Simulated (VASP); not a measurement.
A run of VASP 6.6.1 is set up as follows.

File INCAR:

```
PREC = Accurate ; ENCUT = 520
EDIFF = 1E-6 ; ISMEAR = -1
SIGMA = 0.05 ; LREAL = False
LASPH = True ; NELM = 120
ALGO = Normal ; ISIF = 2
LWAVE = False ; LCHARG = False
GGA = PE ; NBANDS = 27
```

The input KPOINTS:

```
Automatic mesh
0
Gamma
  5 5 5
```

The input POSCAR:

```
PrS
1.0
    0.0000000000      3.4034008100      3.4034008100
    3.4034008100      0.0000000000      3.4034008100
    3.4034008100      3.4034008100      0.0000000000
Pr S
2 2
Direct
    0.0000000000      0.0000000000      0.0000000000
    0.5000000000      0.5000000000      0.5000000000
    0.2500000000      0.2500000000      0.2500000000
    0.7500000000      0.7500000000      0.7500000000
```

Potentials or basis: VASP PAW PBE potentials, release 64 (Pr, S).

The run is started by

```console
$ cat potpaw_PBE.64/Pr/POTCAR potpaw_PBE.64/S/POTCAR > POTCAR
$ mpirun -np 1 vasp_std > vasp.out
```

Predict the pressure.

4.0 GPa.

Predict the band gap on the k mesh.

none (metal or under the smearing width).

Caveat: the run has no spin polarisation; without U or exact exchange the f levels are misplaced, which can close gaps and shift moments and volumes. With open d or f shells a metallic result of PBE can be an artefact of self-interaction; +U or a hybrid may open a gap.

Timing: the PBE single point behind this (4 atoms in its input) needed 2.4 min of wall time on one MPI rank of AMD EPYC 7R13 (Zen 3). The host was shared, so the time is rough.
